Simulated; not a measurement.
The calculation used DFT PBE, scalar-relativistic, plane waves, PAW. All cells share a 420 eV cutoff and Γ-centred k meshes spaced at most about 0.3 Å⁻¹ (about 0.25 or finer for metals, 2π included). No spin polarisation.

Each guess is relaxed in cell and atoms at zero pressure, on a coarse mesh first where it starts far from rest and then on a converged one. The steps can't lower the symmetry of the start, but it can rise. Energies are static (0 K, no zero-point motion).

Two unrelaxed guesses for Sr₂C:

Guess 1.

```cif
data_structure
_symmetry_space_group_name_H-M 'R-3m:H'
_symmetry_Int_Tables_number 166
_cell_length_a 3.8727
_cell_length_b 3.8727
_cell_length_c 19.1926
_cell_angle_alpha 90.000
_cell_angle_beta 90.000
_cell_angle_gamma 120.000
_cell_volume 249.29
loop_
_atom_site_label
_atom_site_type_symbol
_atom_site_symmetry_multiplicity
_atom_site_Wyckoff_symbol
_atom_site_fract_x
_atom_site_fract_y
_atom_site_fract_z
_atom_site_occupancy
Sr1 Sr 6 c 0.33333 0.66667 0.92460 1
C1 C 3 a 0.00000 0.00000 0.00000 1
```

Guess 2.

```cif
data_structure
_symmetry_space_group_name_H-M 'P4/mmm'
_symmetry_Int_Tables_number 123
_cell_length_a 3.3660
_cell_length_b 3.3660
_cell_length_c 6.7319
_cell_angle_alpha 90.000
_cell_angle_beta 90.000
_cell_angle_gamma 90.000
_cell_volume 76.27
loop_
_atom_site_label
_atom_site_type_symbol
_atom_site_symmetry_multiplicity
_atom_site_Wyckoff_symbol
_atom_site_fract_x
_atom_site_fract_y
_atom_site_fract_z
_atom_site_occupancy
Sr1 Sr 2 g 0.00000 0.00000 0.75000 1
C1 C 1 c 0.50000 0.50000 0.00000 1
```

Question: Where do they end, and which end is lower?

Answer: Guess 1 ends lower, by 206 meV/atom. Guess 1: R-3m at 27.7 Å³/atom → R-3m (anti-cadmium chloride type) at 32.9 Å³/atom; Guess 2: P4/mmm at 25.4 Å³/atom → P4/mmm at 28.6 Å³/atom. Counting C atoms around Sr (those within 1.25 times the shortest such distance or 1.15 times the sum of covalent radii), the end of guess 1 has Sr 3 and the end of guess 2 has Sr 4. End of guess 1. Conventional cell: a = 4.160 Å, c = 19.741 Å. Sr is surrounded by 3 C at 2.74 Å, 3 Sr at 3.56 Å and 6 Sr at 4.16 Å; around C lie 6 Sr at 2.74 Å. End of guess 2. Conventional cell: a = 3.421 Å, c = 7.340 Å. Around Sr lie 4 C at 2.85 Å, 1 Sr at 3.03 Å and 4 Sr at 3.42 Å; around C lie 8 Sr at 2.85 Å and 4 C at 3.42 Å.

Ends held by symmetry can be saddle points. Even the lowest of the cells shown lies +0.53 eV/atom against the elements. Some types were kept out of the candidates beforehand, so the set may lack a known form.
